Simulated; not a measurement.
CrF3, single run

The input file (plane waves):

```yaml
crystal:
  lattice:
    - [0.0, 3.89888935, 3.89888935]
    - [3.89888935, 0.0, 3.89888935]
    - [3.89888935, 3.89888935, 0.0]
  atoms:
    - { symbol: Cr, position: [0.0, 0.0, 0.0], spin: 2.5 }
    - { symbol: Cr, position: [0.5, 0.5, 0.5], spin: -2.5 }
    - { symbol: F, position: [0.75, 0.25, 0.25] }
    - { symbol: F, position: [0.25, 0.75, 0.75] }
    - { symbol: F, position: [0.25, 0.75, 0.25] }
    - { symbol: F, position: [0.75, 0.25, 0.75] }
    - { symbol: F, position: [0.25, 0.25, 0.75] }
    - { symbol: F, position: [0.75, 0.75, 0.25] }
kpoints:
  mp_grid: { grid: [1, 1, 1], shift: [0, 0, 0] }
magnetization:
  spin_polarized: true
scf:
  occupations: { method: fermi_dirac }
  max_iter: 50
hamiltonian:
  pseudopotentials: { kind: paw }
  xc: r2scan
  hubbard:
    projectors: all-electron-ortho-atomic
    sites: [{ species: Cr, l: d, u_eff: 6.75 }]
basis:
  ecutwfc: 500
output:
  forces: true
  stress: true
  eigenvalues: true
```

Run with:

```bash
dft run input.yaml --threads 1 --pin off --max-ram 2560MiB --backend cpu --events-out ev --progress --plain --runs-dir out
```

Origin of the cell: a known structure type with other elements, at an estimated volume, so it need not be a known compound.

The smearing width isn't typed, so it takes its default of 0.1 eV.

Output (shortened):

```
SCF iter   1: F=—  HF=-11616.320409 eV  Δρ=8.55e-2  dr2=8.25e0  dr2_τ=1.81e-1  dr2_m=5.07e0  M=-0.000 μB ∫|m|=7.338 μB  defer=3
SCF iter   2: F=—  HF=-11617.228777 eV  Δρ=2.14e-2  dr2=5.88e-1  dr2_τ=5.56e-2  dr2_m=8.98e-2  M=-0.000 μB ∫|m|=6.984 μB  defer=6  κ⁻¹=1.0e0(r=1)
SCF iter   3: F=—  HF=-11619.834645 eV  Δρ=1.71e-2  dr2=4.09e-1  dr2_τ=1.93e-2  dr2_m=9.44e-2  M=-0.000 μB ∫|m|=6.797 μB  defer=6  κ⁻¹=5.5e-3(r=2)
SCF iter   4: F=—  HF=-11621.583473 eV  Δρ=8.76e-3  dr2=5.58e-2  dr2_τ=4.92e-3  dr2_m=4.67e-2  M=0.000 μB ∫|m|=6.705 μB  defer=6  κ⁻¹=2.1e-4(r=3)
[… 13 lines left out …]
SCF iter  18: F=—  HF=-11623.240004 eV  Δρ=5.88e-5  dr2=1.21e-6  dr2_τ=1.70e-7  dr2_m=3.14e-6  M=0.000 μB ∫|m|=6.163 μB  defer=6  κ⁻¹=4.3e-5(r=5)
SCF iter  19: F=—  HF=-11623.240008 eV  Δρ=2.05e-5  dr2=1.76e-7  dr2_τ=2.53e-8  dr2_m=3.45e-7  M=0.000 μB ∫|m|=6.164 μB  defer=6  κ⁻¹=2.0e-5(r=6)
SCF iter  20: F=—  HF=-11623.240009 eV  Δρ=4.63e-6  dr2=3.66e-8  dr2_τ=1.96e-9  dr2_m=9.32e-9  M=0.000 μB ∫|m|=6.164 μB  κ⁻¹=1.5e-6(r=7)
SCF iter  21: F=-11623.240010 eV  HF=-11623.240010 eV  Δρ=1.28e-6  dr2=5.50e-9  dr2_τ=1.66e-10  dr2_m=6.54e-10  M=0.000 μB ∫|m|=6.165 μB
an SCF along what the orbitals of the run's state read of its open shells (or to have them read: on a GPU, or by another smearing), with 40 of the crystal's symmetry operations given up, reac […]
this state was not tested for a lower state beside it, because the mixer in use, unlike msr1, does not test its closes by its own steps (another_mixer; see scf.mixing.algorithm and scf.lower_state_search)
SCF converged after 21 iterations
Magnetization: 0.0000 μB (35.0000 up, 35.0000 down)
Absolute magnetization: 6.1583 μB (∫|ρ↑−ρ↓|, with the PAW one-centre terms)
Spin contamination: 2.9882 ħ² per cell (⟨S²⟩ above its minimum at these occupations)
Per-site moments (μB) at R_I (Å): [(2.498179, 0.804146), (-2.498179, 0.804146), (3.816e-9, 0.804146), (3.816e-9, 0.804146), (3.816e-9, 0.804146), (3.816e-9, 0.804146), (3.816e-9, 0.804146), (3.816e-9, 0.804146)]
Free energy (F): -11623.240010 eV
[… 28 lines left out …]
  atom   5  F      0.000000    -0.000000     0.000000
  atom   6  F     -0.000000     0.000000     0.000000
  atom   7  F     -0.000000     0.000000    -0.000000
  atom   8  F     -0.000000     0.000000     0.000000
  max |Σ_I F_I| component: 0.0 eV/Å
--- Stress (GPa, compression-positive) ---
       -1.682407      -0.000000       0.000000
       -0.000000      -1.682407      -0.000000
       -0.000000      -0.000000      -1.682407
  P = ⅓ Tr σ = -1.6824 GPa (-16.824 kbar)
Occupation matrices written to <dir>
```

**Question.** Why shouldn't this run be trusted?

**Answer.** It holds one k-point for a small cell: `kpoints.mp_grid.grid` typed as [1, 1, 1]. Self-consistency was reached. Its numbers aren't properties of the system.

Time: 33 s on 1 thread of Intel(R) Xeon(R) Platinum 8488C (Sapphire Rapids), with other jobs on the host, peak memory 0.8 GiB, from the program's own first density.
